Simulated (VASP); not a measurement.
Here is a VASP 6.6.1 calculation.

The input POSCAR:

```
YN
1.0
    4.0389404261      0.0000000000      0.0000000000
   -2.0194702131      3.4978250134      0.0000000000
    0.0000000000      0.0000000000      4.9288389593
Y N
2 2
Direct
    0.3333333333      0.6666666667     -0.0624156564
    0.6666666667      0.3333333333      0.4375843436
    0.3333333333      0.6666666667      0.4374156564
    0.6666666667      0.3333333333      0.9374156564
```

File INCAR.step1:

```
SYSTEM = YN
  PREC = Accurate
  ENCUT = 520
  ISMEAR = 0
  SIGMA = 0.01
  LREAL = .False.
  LASPH = .True.
  NELM = 100
  NBANDS = 24
  GGA = PE
  ALGO = Normal
  EDIFF = 1E-4
  LWAVE = .True.
  LCHARG = .False.
```

INCAR.step2

```
SYSTEM = YN
  PREC = Accurate
  ENCUT = 520
  EDIFF = 1E-6
  ISMEAR = 0
  SIGMA = 0.01
  LREAL = .False.
  LASPH = .True.
  NELM = 100
  ALGO = Normal
  ISIF = 2
  LWAVE = .False.
  LCHARG = .False.
  METAGGA = R2SCAN
  LMIXTAU = .True.
  NBANDS = 24
  ISTART = 1
```

The input KPOINTS:

```
Automatic mesh
0
Gamma
  12 12 6
  0 0 0
```

Potentials or basis: VASP PAW PBE potentials, release 64 (Y_sv, N).

Command:

```bash
$ cat potpaw_PBE.64/Y_sv/POTCAR potpaw_PBE.64/N/POTCAR > POTCAR
$ cp INCAR.step1 INCAR
$ mpirun -np 1 vasp_std > vasp.out
$ cp INCAR.step2 INCAR
$ mpirun -np 1 vasp_std > vasp.out
```

(1) Estimate the band gap on the k mesh.

(2) Estimate the pressure.

## Answers

(1) 1.14 eV, indirect (least direct gap 1.41 eV).

(2) -1.9 GPa.

Caveat: the PAW data sets were made with another functional, which shifts forces and pressure a little.

Time and hardware: the r2SCAN single point behind this (4 atoms in its input) needed 3.1 min on one MPI rank of Intel Xeon 6975P-C (Granite Rapids). The host was shared with other jobs.
